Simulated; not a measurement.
Trial structure of RbPdCl2, not yet relaxed:

```
CELL_PARAMETERS angstrom
4.02853 0.00000 0.00000
-0.00642 4.03166 0.00000
0.00000 0.00000 6.36409
ATOMIC_POSITIONS crystal
Rb 0.17276 0.66557 0.88676
Pd 0.15602 0.16457 0.21746
Cl 0.65801 0.17316 0.00000
Cl 0.17276 0.66557 0.43422
```

Method: DFT PBE, scalar-relativistic, plane waves, PAW. Plane waves to 420 eV, a k mesh through Γ of 4×4×4 on the computed 4-atom cell and Gaussian smearing (0.10 eV); collinear spin from starting moments 0.0 1.0 0.0 0.0 μB.

Energies over the elements count from the elements' standard structures at the same level (Cl₂ as a molecule), with no fitted energy shifts.

Problem. Estimate its pressure, forces and energy as it stands.

Solution. The pressure is 9.8 GPa (the mean over three directions, positive in compression), the largest force is 1.50 eV/Å, and the energy is −0.59 eV/atom against the elements. The shortest distance is 2.44 Å.

Problem. Is it a good guess?

Solution. A rough one: relaxing gains about 0.49 eV/atom (the start's value is from the coarse mesh, so the gain is rough) in 35 ionic steps and ends at −1.08 eV/atom on the finer mesh. The symmetry goes from P1 (No. 1) to P4/mmm (No. 123). The volume per atom grows by 9.8 %, from 25.8 to 28.4 Å³. The shortest distance goes from 2.44 Å (Pd–Cl) to 2.47 Å (Pd–Cl). Conventional cell: a = 4.947 Å, c = 4.640 Å. Rb is surrounded by 8 Cl at 3.39 Å; Pd is surrounded by 4 Cl at 2.47 Å; around Cl lie 2 Pd at 2.47 Å and 4 Rb at 3.39 Å.

The last run used a 10×10×10 mesh for its 4-atom cell and Gaussian smearing of 0.10 eV. An odd number of electrons in the primitive cell allows no gap without spin; a larger cell or a magnetic state could open one. The cell is a metal run without spin; a magnetic state may lie lower. The relaxation can't lower the symmetry of the start, and the grade says only how near the guess is to its own end. A structure relaxed within its symmetry needn't be a true minimum.

Wall-clock times with 4 atoms in the input, where recorded: PBE single point, 50 s; PBE cell relaxation (2 runs), 85 s to 16 min each. They ran on one thread of Arm Neoverse V2. Launch command: `dft run input.yaml --threads 1 --pin off --max-ram 2560MiB --backend cpu --events-out ev --progress --plain --runs-dir out`. This isn't a like-for-like benchmark. The hosts were shared with other jobs. The program was a development build.
